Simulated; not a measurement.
An input:

```yaml
crystal:
  lattice:
    - [2.301985321, 0.0, 0.0]
    - [-1.1509926605, 1.9935777671, 0.0]
    - [0.0, 0.0, 3.5943186772]
  atoms:
    - { symbol: Be, position: [0.3333333333, 0.6666666667, 0.25] }
    - { symbol: Be, position: [0.6666666667, 0.3333333333, 0.75] }
hamiltonian:
  xc: blyp
  pseudopotentials:
    kind: paw
    paw:
      Be: "pseudopotentials/Be.paw"
basis:
  ecutwfc: 420
  fft_grid_basis: typed
kpoints:
  mp_grid: { grid: [26, 26, 15], shift: [0, 0, 0] }
magnetization:
  spin_polarized: false
scf:
  occupations: { method: fermi_dirac, width: 0.1 }
output:
  stress: true
```

and its output:

```
Engine: dft, aarch64-unknown-linux-gnu
Pseudopotentials: kind: paw
Pseudopotential: Be, paw, valence charge 2, recommended cutoff 420 eV (normal) 
Functional definition: BLYP
  parameter beta = 0.0042
  parameter a = 0.04918
  parameter b = 0.132
  parameter c = 0.2533
  parameter d = 0.349
  exchange = b88_x(beta = beta)
  correlation = lyp_c(a = a, b = b, c = c, d = d)
Crystal: 2 atoms, lattice volume = 16.495 Å³
Basis set: ecut = 420 eV, 313 PW (Γ), exchange–correlation on 32×32×50 points (8 copies of the dense FFT grid, shifted against one another)
Bands: 6, of which v1, the nominal top of the filled ones, is band 2 counted from 1 (1 counted from 0)
Symmetry: 24 space group operations
Space group: P63/mmc (ITA 194), of the structure as read, at distance tolerance 2.5e-5 Å
k-points: 560 of 10140
Non-local potential: Be, projectors of the file, l = 0: 2, l = 1: 2, l = 2: 1
PAW form: soft (Blöchl's): semilocal exchange-correlation on the pseudo side does not see the compensation charge
PAW frozen core: Be, regenerated for the run's functional, and the local potential with it (the file was generated under x = pbe(κ = 0.804, μ = 0.2195149727645171), c = pbe(β = 0.06672455060314922))
PAW one-centre angular grid: Be, 110 points (default); XC on 64 Gauss nodes
Initial density: superposition of atomic densities (neutral atoms: chi_scale 0, normalization atom), corrected by the library's trained network
Initial wavefunctions: pseudopotential atomic-orbital guess
Functional: x = b88, c = lyp
SCF iter   1: F=—  HF=-185.749919 eV  |F-HF|=—  |Δ(HF+E_count)|=         —  Δρ=3.62e-3  dr2=1.77e-3  ethr=1.77e-3  ⟨swp⟩=5.3  Hψ=30322  notcnv=0
SCF iter   2: F=—  HF=-185.749702 eV  |F-HF|=—  |Δ(HF+E_count)|=   2.17e-4  Δρ=2.34e-3  dr2=7.54e-4  ethr=4.43e-5  ⟨swp⟩=1.0  Hψ=7840  notcnv=0
SCF iter   3: F=—  HF=-185.749698 eV  |F-HF|=—  |Δ(HF+E_count)|=   4.12e-6  Δρ=1.23e-4  dr2=1.69e-6  ethr=1.89e-5  ⟨swp⟩=1.0  Hψ=3360  notcnv=0
SCF iter   4: F=—  HF=-185.749676 eV  |F-HF|=—  |Δ(HF+E_count)|=   2.25e-5  Δρ=1.35e-5  dr2=1.78e-8  ethr=4.21e-8  ⟨swp⟩=2.0  Hψ=4487  notcnv=0
iter 5 did not close the SCF: its close was put off for the readings that it lacked (scf_convergence_deferred on its scf_iter line)
SCF iter   5: F=-185.749676 eV  HF=-185.749676 eV  |F-HF|=1.98e-9  |Δ(HF+E_count)|=   1.51e-8  Δρ=3.47e-6  dr2=1.01e-9  ethr=4.44e-10  ⟨swp⟩=2.0  Hψ=4491  notcnv=0
SCF iter   6: F=-185.749676 eV  HF=-185.749676 eV  |F-HF|=2.22e-12  |Δ(HF+E_count)|=   2.27e-9  Δρ=8.97e-8  dr2=4.64e-13  ethr=2.53e-11  ⟨swp⟩=1.0  Hψ=9534  notcnv=0
SCF 1 converged in 6 iterations: F = -185.749676 eV  dr2 = 4.64e-13
SCF converged after 6 iterations
Free energy (F): -185.749676 eV
Harris-Foulkes:  -185.749676 eV  (|F-HF|=2.22e-12)
Internal energy: -185.746383 eV  (E = F + TS)
E sigma→0 (E₀):  -185.748029 eV
Entropy (-TS):   -0.003293 eV (-1.646 meV/atom)
Fermi energy:    8.233989 eV
--- Per-component energies (eV) ---
  E_band       = 13.096278
  E_kinetic    = 41.231941
  E_local      = 4.557919  (includes V_loc(G=0)·N_el)
  E_nonlocal   = 9.297288
  E_hartree    = 0.091491
  E_xc         = -37.423767
  E_vxc        = -38.957940  (∫ρ·V_xc dr)
  E_paw        = -121.188080  (= ΣΔE_a)
  E_vpaw       = -3.215911  (= ΣTr[D̂ρ^β])
  E_aug_tail   = -0.000001  (compensation charges beyond the density's cutoff)
  E_ewald      = -82.313024
  E_core_change = -0.000150  (= ΣΔE_core)
  E_smearing   = -0.003293  (= −TS)
  E_closure    = 0.000000  (closes the sum)
  Σ components = -185.749676   (vs F -185.749676, Δ=0.00e0)
--- Stress (GPa, compression-positive) ---
       -4.549457      -0.000000       0.000000
       -0.000000      -4.549457       0.000000
        0.000000       0.000000      -4.225904
  P = ⅓ Tr σ = -4.4416 GPa (-44.416 kbar)
```

Cost: a run of the BLYP equation of state behind this (2 atoms in its input) took 1.8 s of wall time on 4 threads (processor not recorded). The program was a development build.
